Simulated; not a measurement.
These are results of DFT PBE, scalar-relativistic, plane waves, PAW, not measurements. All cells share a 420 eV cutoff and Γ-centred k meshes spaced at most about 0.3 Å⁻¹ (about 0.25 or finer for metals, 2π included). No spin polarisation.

Temperature and zero-point effects are left out.

Problem. Order these relaxed structures of Sn2GeP2 by energy, lowest first, with the energy over the lowest of them.
A.

```cif
data_structure
_symmetry_space_group_name_H-M 'I4/mmm'
_symmetry_Int_Tables_number 139
_cell_length_a 5.3643
_cell_length_b 5.3643
_cell_length_c 7.7069
_cell_angle_alpha 90.000
_cell_angle_beta 90.000
_cell_angle_gamma 90.000
_cell_volume 221.77
loop_
_atom_site_label
_atom_site_type_symbol
_atom_site_symmetry_multiplicity
_atom_site_Wyckoff_symbol
_atom_site_fract_x
_atom_site_fract_y
_atom_site_fract_z
_atom_site_occupancy
Sn1 Sn 4 d 0.50000 0.00000 0.25000 1
Ge1 Ge 2 a 0.00000 0.00000 0.00000 1
P1 P 4 e 0.50000 0.50000 0.14632 1
```

B.

```cif
data_structure
_symmetry_space_group_name_H-M 'I4/mmm'
_symmetry_Int_Tables_number 139
_cell_length_a 5.5394
_cell_length_b 5.5394
_cell_length_c 7.4960
_cell_angle_alpha 90.000
_cell_angle_beta 90.000
_cell_angle_gamma 90.000
_cell_volume 230.02
loop_
_atom_site_label
_atom_site_type_symbol
_atom_site_symmetry_multiplicity
_atom_site_Wyckoff_symbol
_atom_site_fract_x
_atom_site_fract_y
_atom_site_fract_z
_atom_site_occupancy
Sn1 Sn 4 c 0.00000 0.50000 0.00000 1
Ge1 Ge 2 b 0.00000 0.00000 0.50000 1
P1 P 4 e 0.00000 0.00000 0.84900 1
```

C.

```cif
data_structure
_symmetry_space_group_name_H-M 'I4/mmm'
_symmetry_Int_Tables_number 139
_cell_length_a 5.1402
_cell_length_b 5.1402
_cell_length_c 8.8561
_cell_angle_alpha 90.000
_cell_angle_beta 90.000
_cell_angle_gamma 90.000
_cell_volume 233.99
loop_
_atom_site_label
_atom_site_type_symbol
_atom_site_symmetry_multiplicity
_atom_site_Wyckoff_symbol
_atom_site_fract_x
_atom_site_fract_y
_atom_site_fract_z
_atom_site_occupancy
Sn1 Sn 4 e 0.00000 0.00000 0.33904 1
Ge1 Ge 2 a 0.00000 0.00000 0.00000 1
P1 P 4 d 0.00000 0.50000 0.25000 1
```

Solution. A (0 meV/atom), B (75 meV/atom), C (123 meV/atom). Forms: A I4/mmm; B I4/mmm; C I4/mmm. Counting Ge or P atoms around Sn (for each partner element, those within 1.25 times its shortest distance or 1.15 times the sum of covalent radii, where it is the nearest in units of that sum or under 1.3; a plus sign parts groups by distance over the sum of covalent radii): A has Sn 8; B has Sn 2+4; C has Sn 5. A holds P–P pairs (shortest 2.26 Å); B holds P–P pairs (shortest 2.26 Å) (bonds between like non-metal atoms; other contacts aren't counted). All come from invented guesses. The lowest form computed isn't among them: it has space group P-3m1 (No. 164), 22.6 Å³/atom and lies 198 meV/atom below the best shown. Even the lowest of the cells shown lies +0.24 eV/atom against the elements.

Cells relaxed within their symmetry can be saddle points. Some candidate types were left out of the draw beforehand, so a known form may be missing.
